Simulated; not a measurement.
The numbers come from plane-wave PAW DFT: PBEsol, no spin polarisation, 420 eV, 7×7×7 Γ-centred k points, fermi-dirac occupations (width 0.1 eV). Nothing was relaxed.

Computed maps in the lattice plane spanned by b (left to right, 3.86 Å, 12 points from zero) and c (bottom to top, 3.86 Å, 12 points from zero), 90° apart, at height 0.000 along a. The fields are smooth PAW ones with compensation charges, not the true ones near nuclei.

Valence density. Digits on a logarithmic scale: 0 up to 0.03 e/Å³, each further digit a factor of 1.6, 9 from 1.3 e/Å³ up:
```
224689998642
444568986544
765445654456
986433333468
998532223589
999632223699
998532223589
986433333468
765445654456
444568986544
224689998642
124799999742
```

**Question.** The cell is AlBiO$_{3}$. Which atoms lie within 0.2 Å of this plane, and where (fractions of b and c)?

**Answer.** O at (0.50, 0.00), O at (0.00, 0.50), Al at (0.00, 0.00). The whole cell:
```yaml
crystal:
  lattice:
    - [3.86490, 0.00000, 0.00000]
    - [0.00000, 3.86490, 0.00000]
    - [0.00000, 0.00000, 3.86490]
  atoms:
    - { symbol: O, position: [0.50000, 0.00000, 0.00000] }
    - { symbol: O, position: [0.00000, 0.50000, 0.00000] }
    - { symbol: O, position: [0.00000, 0.00000, 0.50000] }
    - { symbol: Al, position: [0.00000, 0.00000, 0.00000] }
    - { symbol: Bi, position: [0.50000, 0.50000, 0.50000] }
```

Origin: a known structure type with other elements, at an estimated volume, so it need not be a known compound.

The run behind this (5 atoms in its input) needed 20 s of wall time on one thread (processor not recorded). The program was a development build.
